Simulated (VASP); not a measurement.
Crystal: GaGeTe.

```
CELL_PARAMETERS angstrom
4.03790 0.00000 0.00000
-2.01895 3.49692 0.00000
0.00000 0.00000 22.18560
ATOMIC_POSITIONS crystal
Ga 0.00000 0.00000 0.12700
Ga 0.00000 0.00000 0.62700
Ga 0.33333 0.66667 0.37290
Ga 0.66667 0.33333 0.87290
Ge 0.00000 0.00000 0.23270
Ge 0.00000 0.00000 0.73270
Ge 0.33333 0.66667 0.26720
Ge 0.66667 0.33333 0.76720
Te 0.33333 0.66667 0.57270
Te 0.66667 0.33333 0.07270
Te 0.33333 0.66667 0.92740
Te 0.66667 0.33333 0.42740
```

Measurements of this composition are mostly on another form, of space group No. 166.

| Property | Result |
| --- | --- |
| Program | VASP 6.6.1 |
| Task | relaxation of cell and atoms |
| Functional | PBE |
| Dispersion | D3(BJ) |
| Potentials or basis | VASP PAW PBE potentials, release 64 (Ga_d, Ge_d, Te) |
| Cutoff | 600 eV |
| k mesh | 7 × 7 × 2 |
| Occupations | gaussian, width 0.02 eV |
| Spin | no spin polarisation |

At the start: pressure 3.7 GPa; volume 26.11 Å³/atom.

Problem. Where does the relaxation end?

Solution. Over 27 steps the energy falls by 24.0 meV/atom and the volume is 27.54 Å³/atom (+5.5 %); space group P6_3mc (No. 186, to 0.05 Å).

Step by step:
| step | energy change (eV) | largest force (eV/Å) | pressure (GPa) | volume (Å³) |
| --- | --- | --- | --- | --- |
| 1 | 0.0000 | 0.5483 | 3.66 | 313.27 |
| 2 | -0.2291 | 0.3685 | -1.35 | 341.01 |
| 3 | -0.2779 | 0.1599 | -0.04 | 332.20 |
| 4 | -0.2779 | 0.1498 | 0.04 | 331.81 |
| 5 | -0.2837 | 0.0581 | -0.02 | 331.89 |
| 6 | -0.2858 | 0.0770 | -0.08 | 331.98 |
| 7 | -0.2872 | 0.0152 | -0.01 | 331.28 |
| 8 | -0.2874 | 0.0156 | 0.05 | 331.44 |
| 9 | -0.2874 | 0.0197 | 0.02 | 331.48 |
| 10 | -0.2874 | 0.0174 | -0.01 | 331.47 |
| 11 | -0.2874 | 0.0159 | 0.00 | 331.46 |
| 12 | -0.2874 | 0.0130 | 0.00 | 331.44 |
| 13 | -0.2876 | 0.0172 | -0.01 | 331.39 |
| 14 | -0.2877 | 0.0295 | -0.02 | 331.29 |
| 15 | -0.2877 | 0.0233 | -0.02 | 331.32 |
| 16 | -0.2878 | 0.0222 | -0.01 | 331.27 |
| 17 | -0.2879 | 0.0194 | -0.01 | 331.14 |
| 18 | -0.2880 | 0.0144 | 0.00 | 330.86 |
| 19 | -0.2880 | 0.0152 | -0.02 | 330.95 |
| 20 | -0.2881 | 0.0125 | 0.00 | 330.78 |
| 21 | -0.2882 | 0.0079 | 0.02 | 330.47 |
| 22 | -0.2882 | 0.0069 | 0.04 | 330.41 |
| 23 | -0.2882 | 0.0077 | -0.01 | 330.44 |
| 24 | -0.2882 | 0.0070 | 0.03 | 330.42 |
| 25 | -0.2882 | 0.0041 | -0.01 | 330.55 |
| 26 | -0.2882 | 0.0046 | 0.00 | 330.51 |
| 27 | -0.2882 | 0.0039 | -0.01 | 330.53 |

Final structure:
```
CELL_PARAMETERS angstrom
4.07819 0.00000 0.00000
-2.03910 3.53182 0.00000
0.00000 0.00000 22.94770
ATOMIC_POSITIONS crystal
Ga 0.00000 0.00000 0.12617
Ga 0.00000 0.00000 0.62617
Ga 0.33333 0.66667 0.37371
Ga 0.66667 0.33333 0.87371
Ge 0.00000 0.00000 0.23271
Ge 0.00000 0.00000 0.73271
Ge 0.33333 0.66667 0.26721
Ge 0.66667 0.33333 0.76721
Te 0.33333 0.66667 0.57083
Te 0.66667 0.33333 0.07083
Te 0.33333 0.66667 0.92927
Te 0.66667 0.33333 0.42927
```

Cost: the PBE+D3(BJ) cell relaxation behind this (12 atoms in its input) took 2.3 h of wall time on one MPI rank of Intel Xeon Platinum 8488C (Sapphire Rapids). Launch command: `mpirun -np 1 vasp_std > vasp.out`. The host was shared, so the time is rough.
